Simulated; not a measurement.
## Calculated core-level photoemission for Na₃MgPCO₇

Cell: a COD entry (perhaps calculated rather than measured) whose atoms were relaxed with PBE, the cell held; a hole's nearest image is 5.2 Å away.

```cif
data_Na3MgPCO7
_symmetry_space_group_name_H-M 'P2_1/m'
_symmetry_Int_Tables_number 11
_cell_length_a 5.1560
_cell_length_b 6.6165
_cell_length_c 8.8266
_cell_angle_alpha 90.000
_cell_angle_beta 90.308
_cell_angle_gamma 90.000
loop_
_atom_site_label
_atom_site_type_symbol
_atom_site_symmetry_multiplicity
_atom_site_Wyckoff_symbol
_atom_site_fract_x
_atom_site_fract_y
_atom_site_fract_z
Na1 Na 4 f 0.7488 0.9943 0.2651
Na5 Na 2 e 0.7630 0.2500 0.9184
Mg7 Mg 2 e 0.7822 0.7500 0.6466
P9 P 2 e 0.7074 0.2500 0.5852
C11 C 2 e 0.7299 0.7500 0.9369
O13 O 2 e 0.9573 0.7500 0.8747
O15 O 2 e 0.5267 0.7500 0.8493
O17 O 2 e 0.7063 0.7500 0.0822
O19 O 4 f 0.7793 0.4383 0.6820
O23 O 2 e 0.8503 0.2500 0.4317
O25 O 2 e 0.5909 0.7500 0.4462
```

One atom of each set is listed.

All values are calculated (DFT, PBE, plane waves and PAW, scalar-relativistic, 420 eV cutoff, Γ-centred 4×3×2 k-points, fixed occupations), not measured.

Each value is a total-energy difference between the cell with one core hole and the ground state (ΔSCF), counted from the top of the valence band. The valence electrons get no spin in the cell with the hole, so they can't polarise against the unpaired core electron; that puts absolute values high, by some tenths of an eV and in some cases by about 1 eV. The periodic images are corrected with the calculated ε∞ = 2.48, 2.30, 2.53.

Ground-state potentials at the Na nuclei, against atom 1:

```
atom         first shell  ΔV (V)
   5  6 O at 2.32–2.74 Å    0.43
   1  7 O at 2.29–2.79 Å    0.00
```

Q: The potential gives the initial-state shift. What are the full Na 1s shifts against atom 1, with the screening of the hole?

A: atom 5: 0.72 eV (final-state part 0.29 eV).

The program doubts some values: the potential far from the hole hasn't levelled off. Shifts between sites are good to a few tenths of an eV; absolute PBE values can be off by an eV or more. Multiplets, satellites and widths aren't calculated.

Hardware: 1 thread of Arm Neoverse V2 (aarch64; 8 cores open to the job, memory cap 3.0 GiB, no GPU), a shared host with a load of 0.3 a core. Wall time 5.1 min, CPU time 5.1 min, peak memory 0.75 GiB.
